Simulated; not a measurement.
# Relaxing Al3As2

Theory: DFT PBE, scalar-relativistic, plane waves, PAW. Cutoff 420 eV, Γ-centred k mesh, Gaussian smearing, no spin polarisation in the final step.

Al3As2 was placed on the sites of a reported Mg3P2 cell (Pn-3m, No. 224), with As in place of P, Al in place of Mg, at a guessed volume.

```
Al As
1.0
     5.83773    0.00000    0.00000
     0.00000    5.83773    0.00000
     0.00000    0.00000    5.83773
Al As
6 4
Direct
  0.00000 0.50000 0.50000
  0.00000 0.50000 0.00000
  0.50000 0.00000 0.50000
  0.00000 0.00000 0.50000
  0.50000 0.00000 0.00000
  0.50000 0.50000 0.00000
  0.25000 0.25000 0.25000
  0.25000 0.75000 0.75000
  0.75000 0.75000 0.25000
  0.75000 0.25000 0.75000
```

Cell and atoms relax at zero pressure; the relaxation can't lower the symmetry of the start. After a coarse first stage the cell is made exact in the group found at 0.06 Å.

The zero of energy is the elements' standard structures at the same level; no fitted shifts are applied.

**Question.** Which crystal results?

**Answer.** It keeps Pn-3m (No. 224). Conventional cell: a = 6.134 Å. Around Al lie 4 As at 2.66 Å and 4 Al at 3.07 Å; around As lie 6 Al at 2.66 Å.

```xyz
10
Lattice="6.1344 0.0000 0.0000 0.0000 6.1344 0.0000 0.0000 0.0000 6.1344" Properties=species:S:1:pos:R:3 pbc="T T T"
Al    0.0000    3.0672    3.0672
Al    0.0000    3.0672    0.0000
Al    3.0672    0.0000    3.0672
Al    0.0000    0.0000    3.0672
Al    3.0672    0.0000    0.0000
Al    3.0672    3.0672    0.0000
As    1.5336    1.5336    1.5336
As    1.5336    4.6008    4.6008
As    4.6008    4.6008    1.5336
As    4.6008    1.5336    4.6008
```

**Question.** What are its volume, energy, density and gap?

**Answer.** The volume per atom is 23.08 Å³. The density is 3.32 g/cm³, the energy over the elements is 0.09 eV/atom and the gap on the 6×6×6 mesh is 0 eV (a metal).

The final run used a 6×6×6 mesh on its 10-atom cell and 0.10 eV smearing. For metals, differences of a few meV/atom aren't resolved. A structure relaxed within its symmetry needn't be a true minimum.

Cost: 3 runs of about 0.87 core-minutes in all, on Intel Xeon 6975P-C (Granite Rapids) (shared hosts).